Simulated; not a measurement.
Density of states of a CrW cell (elements on a bcc lattice, relaxed), per eV and atom, broadened by Gaussian smearing of width 0.1 eV and averaged over bins of 0.3 eV, from 8 eV under the Fermi level at most up to where the solved bands end.

All numbers below come from DFT r2SCAN, scalar-relativistic, plane waves, PAW.

Plane waves to 500 eV, a k mesh through Γ of 4×4×5 on the computed 16-atom cell and Gaussian smearing (0.10 eV); collinear spin from starting moments -1.16 -1.03 -1.03 -1.16 -0.78 2.19 -1.16 -1.03 -0.22 0.39 0.38 0.38 0.39 0.39 0.39 0.38 μB.

```yaml
crystal:
  lattice:
    - [6.06379, -0.00293, 0.00326]
    - [-0.00293, 6.06186, 0.00284]
    - [0.00326, 0.00284, 6.06144]
  atoms:
    - { symbol: Cr, position: [0.99862, 0.00042, 0.00114] }
    - { symbol: Cr, position: [0.50066, 0.00055, 0.00093] }
    - { symbol: Cr, position: [0.99885, 0.00054, 0.49912] }
    - { symbol: Cr, position: [0.50054, 0.49853, 0.00113] }
    - { symbol: Cr, position: [0.50076, 0.00066, 0.49900] }
    - { symbol: Cr, position: [0.74788, 0.24775, 0.25192] }
    - { symbol: Cr, position: [0.99861, 0.49852, 0.49924] }
    - { symbol: Cr, position: [0.50066, 0.49873, 0.49912] }
    - { symbol: W, position: [0.99782, 0.49770, 0.00195] }
    - { symbol: W, position: [0.25352, 0.24700, 0.25266] }
    - { symbol: W, position: [0.25237, 0.75226, 0.25266] }
    - { symbol: W, position: [0.25237, 0.24699, 0.74739] }
    - { symbol: W, position: [0.74710, 0.75340, 0.25268] }
    - { symbol: W, position: [0.74710, 0.24698, 0.74627] }
    - { symbol: W, position: [0.25207, 0.75195, 0.74770] }
    - { symbol: W, position: [0.74709, 0.75225, 0.74741] }
```

```csv
E − E_F (eV),total,Cr 3d,W 5d,W 6s,Cr 4s
-7.90,0.076,0.001,0.002,0.042,0.026
-7.60,0.109,0.002,0.004,0.056,0.038
-7.30,0.103,0.003,0.006,0.050,0.037
-7.00,0.126,0.005,0.010,0.065,0.038
-6.70,0.108,0.005,0.012,0.050,0.034
-6.40,0.164,0.011,0.026,0.076,0.042
-6.10,0.264,0.024,0.049,0.109,0.069
-5.80,0.401,0.063,0.130,0.122,0.071
-5.50,0.548,0.113,0.262,0.105,0.054
-5.20,0.649,0.148,0.315,0.105,0.065
-4.90,0.668,0.174,0.370,0.058,0.053
-4.60,0.855,0.239,0.485,0.050,0.063
-4.30,0.958,0.299,0.520,0.036,0.082
-4.00,1.023,0.374,0.526,0.033,0.065
-3.70,0.802,0.327,0.398,0.027,0.029
-3.40,0.821,0.294,0.491,0.010,0.006
-3.10,1.264,0.524,0.689,0.013,0.009
-2.80,1.419,0.666,0.693,0.017,0.011
-2.50,1.355,0.721,0.573,0.021,0.012
-2.20,1.371,0.754,0.522,0.031,0.023
-1.90,1.585,0.890,0.540,0.052,0.048
-1.60,1.652,0.973,0.503,0.049,0.066
-1.30,1.362,0.796,0.405,0.036,0.057
-1.00,0.826,0.455,0.243,0.027,0.040
-0.70,0.660,0.374,0.180,0.026,0.028
-0.40,0.354,0.162,0.102,0.020,0.021
-0.10,0.364,0.176,0.139,0.007,0.009
0.20,0.519,0.300,0.175,0.005,0.005
0.50,0.790,0.485,0.270,0.006,0.005
```

The columns after the total are the largest Löwdin projections on the valence shells of the potentials, so they needn't add up, and the weight of a shell that a potential lacks goes to other orbitals. The cell has no gap on the mesh.

The state reached may not be the lowest one. The k mesh is coarse. Spin-orbit coupling is left out, which matters for the bands of heavy elements.

Cost: 2 runs of about 44 core-minutes in all (earlier runs that led there not counted), on Arm Neoverse V2 (shared hosts).